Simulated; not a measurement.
## 91Zr NMR of the central transition in ZrO2

Cell: a measured structure from the Crystallography Open Database (COD), ions relaxed with PBE at fixed cell.

```cif
data_ZrO2
_symmetry_space_group_name_H-M 'P2_1/c'
_symmetry_Int_Tables_number 14
_cell_length_a 5.1054
_cell_length_b 5.2083
_cell_length_c 5.2539
_cell_angle_alpha 90.000
_cell_angle_beta 98.868
_cell_angle_gamma 90.000
loop_
_atom_site_label
_atom_site_type_symbol
_atom_site_symmetry_multiplicity
_atom_site_Wyckoff_symbol
_atom_site_fract_x
_atom_site_fract_y
_atom_site_fract_z
Zr Zr 4 e 0.2771 0.0411 0.2099
O5 O 4 e 0.0782 0.3511 0.3287
O9 O 4 e 0.4461 0.7593 0.4826
```

One atom of each set is listed.

The numbers come from a DFT calculation (r2SCAN, plane waves and PAW (field gradients read without the response of the frozen cores, which leaves them typically 4 to 6 % off), scalar-relativistic, 500 eV cutoff, Γ-centred 5×5×5 k-points, Fermi–Dirac smearing 0.02 eV).

91Zr has I = 5/2 and Q = -176.0 mb (Pyykkö 2018); at 14.1 T its Larmor frequency is ν₀ = 56.0 MHz. Only the quadrupole interaction is simulated: positions count from each site's isotropic chemical shift, and shift anisotropy, dipolar and J coupling are left out.

Simulated pattern of one Zr site (static powder, Gaussian broadening 30 kHz):

(offset (kHz), height): (-354.4, 0), (-340.1, 5), (-325.8, 20), (-311.5, 42), (-297.2, 53), (-282.9, 58), (-268.6, 61), (-254.3, 66), (-240.1, 71), (-225.8, 81), (-211.5, 95), (-197.2, 100), (-182.9, 89), (-168.6, 77), (-154.3, 69), (-140.0, 65), (-125.8, 62), (-111.5, 59), (-97.2, 57), (-82.9, 56), (-68.6, 55), (-54.3, 55), (-40.0, 54), (-25.7, 54), (-11.4, 53), (2.8, 49), (17.1, 45), (31.4, 45), (45.7, 47), (60.0, 51), (74.3, 55), (88.6, 63), (102.9, 77), (117.1, 93), (131.4, 90), (145.7, 69), (160.0, 46), (174.3, 21), (188.6, 5), (202.9, 0)

Q: Which |C_Q| and η does the pattern imply?

A: The pattern spans 493 kHz before broadening and its centre of gravity is at -79.7 kHz, which fixes P_Q; the places of the horns and steps fix η. That gives P_Q = 27.3 MHz, |C_Q| = 27.0 MHz and η = 0.23. The sign of C_Q can't be read from the pattern.

At this cell the principal stresses reach 5 GPa in size with r2SCAN, which can matter for small gradients. Without spin–orbit coupling (the program notes it for Zr) the gradients can shift by some per cent, and by up to a factor of two, as the program warns.

Time and hardware: the run behind this (12 atoms in its input) needed 24 s (wall time) on one thread of AMD EPYC 9R14 (Zen 4), with a peak memory of 0.86 GiB. Command: `dft run input.yaml --threads 1 --pin off --max-ram 3072MiB --backend cpu --events-out ev --progress --plain --runs-dir out`. The host was shared, and the program was a development build.
